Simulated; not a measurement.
CaS, CsCl type, relaxed with r2SCAN: it is cubic, Pm-3m (No. 221); a = 3.477 Å in the conventional setting, 21.02 Å³ an atom. Ca is surrounded by 8 S at 3.01 Å; S is surrounded by 8 Ca at 3.01 Å. One-shot G0W0@PBE in a PAW code on a 4×4×4 mesh (contour deformation, no spin-orbit coupling), from a PBE gap of 1.307 eV over the mesh points (the G0W0 gap is direct on the mesh); the number N of bands summed and the screening cutoff rise together. Values at 0 K without nuclear motion; spin polarisation is off, and the phase may be a hypothetical one.

```csv
N,cutoff (eV),1000/N,G0W0 gap (eV)
76,80,13.158,2.503
166,140,6.024,2.671
```

Task: Lay a straight line in 1000/N through these rows.

Result: The slope is -0.0235 eV per unit of 1000/N and the intercept 2.813 eV.

Task: Predict the gap at N = 298 (210 eV).

Result: 2.813 + (-0.0235) × 3.356 = 2.734 eV; the run gives 2.748 eV, +0.014 eV from the line.

Task: With that run's result added, what limit do the last two rows suggest?

Result: Their slope is (2.748 − 2.671)/(3.356 − 6.024) = -0.0289, which meets 1/N = 0 at 2.84 eV, against 2.813 eV from the first line. The slope steepens, so 1/N isn't yet asymptotic and the true limit probably lies higher still; the k mesh isn't extrapolated.

Timing: 3 timed runs behind this (inputs of 2 atoms) took 3 to 33 s of wall time each, on 2 threads of Arm Neoverse V1. Launch command: `dft run input.yaml --threads 2 --pin off --max-ram 3686MiB --backend cpu --events-out ev --progress --plain --runs-dir out`. The hosts were shared with other jobs. The program was a development build.
